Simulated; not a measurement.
BeH2 (I-42d) at 3 levels of theory

One geometry, relaxed with PBE; plane waves with PAW potentials, scalar-relativistic. No spin polarisation. Gaps are the least over mesh and band path; pressure is positive in compression, and isn't given for hybrids.

```
Be H
1.0
    -2.01959    2.01959    3.03555
     2.01959   -2.01959    3.03555
     2.01959    2.01959   -3.03555
Be H
2 4
Direct
  0.00000 0.00000 0.00000
  0.75000 0.25000 0.50000
  0.70881 0.12500 0.08381
  0.37500 0.29119 0.41619
  0.04119 0.62500 0.91619
  0.87500 0.95881 0.58381
```

| level | cutoff (eV) | k mesh | gap (eV) | pressure (GPa) |
| --- | --- | --- | --- | --- |
| PBE | 420 | 8×8×8 | 4.74 | 0.0 |

Question: What comes out on the same cell with r2SCAN, HSE06?

Answer:
| level | cutoff (eV) | k mesh | gap (eV) | pressure (GPa) |
| --- | --- | --- | --- | --- |
| r2SCAN | 500 | 8×8×8 | 5.17 | -0.8 |
| HSE06 | 420 | 6×6×6 | 5.89 | - |

It was reached by relaxing an invented guess, and it needn't be the stable form of this composition.

Wall times with 6 atoms in the input, where recorded: PBE cell relaxation, 12 s; PBE single point, 66 s; r2SCAN single point, 88 s; HSE06 single point, 6.3 min. They ran on one thread of Arm Neoverse V1. The times give a sense of scale, and aren't a controlled comparison. The hosts were shared with other jobs. The program was a development build.
